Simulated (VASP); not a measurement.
Write the native input for VASP 6.6.1 that does the following.

```yaml
Task: single point
Functional: PBE
Potentials_or_basis: VASP PAW PBE potentials, release 64 (Be, Se)
Cutoff: 520 eV
k_mesh: 10 × 10 × 10
Occupations: fermi-dirac, width 0.02 eV
Spin: no spin polarisation
Dipole_correction: no
Further_INCAR_settings: ALGO = Normal; EDIFF = 1e-07; NBANDS = 11
```

The structure of BeSe lies in POSCAR:

```
BeSe
1.0
    0.0000000000      2.5806485921      2.4589314837
    2.5806485921      0.0000000000      2.4589314837
    2.5806485921      2.5806485921      0.0000000000
Be Se
1 1
Direct
    0.0000000000      0.0000000000      0.0000000000
    0.5000000000      0.5000000000      0.5000000000
```

The cell was built by a generator and needn't be a form met in nature.

The cell isn't the ideal one: biaxial_xy strain +5.0%.

One way to write it, as run:

INCAR

```
  PREC = Accurate
  ENCUT = 520
  EDIFF = 1E-7
  ISMEAR = -1
  SIGMA = 0.02
  LREAL = False
  LASPH = True
  NELM = 100
  ALGO = Normal
  ISIF = 2
  LWAVE = False
  LCHARG = True
  GGA = PE
  LELF = True
  LVHAR = True
  NBANDS = 11
```

KPOINTS

```
Automatic mesh
0
Gamma
  10 10 10
```

Potentials or basis: VASP PAW PBE potentials, release 64 (Be, Se).

The run is started by

```console
$ cat potpaw_PBE.64/Be/POTCAR potpaw_PBE.64/Se/POTCAR > POTCAR
$ mpirun -np 1 vasp_std > vasp.out
```

Results of the run:

The pressure is -6.6 GPa. The band gap on the k mesh is none (metal or under the smearing width).

Run time: 16 s on 1 thread of Intel(R) Xeon(R) 6975P-C (Granite Rapids), on a shared host, peak memory 0.18 GiB.
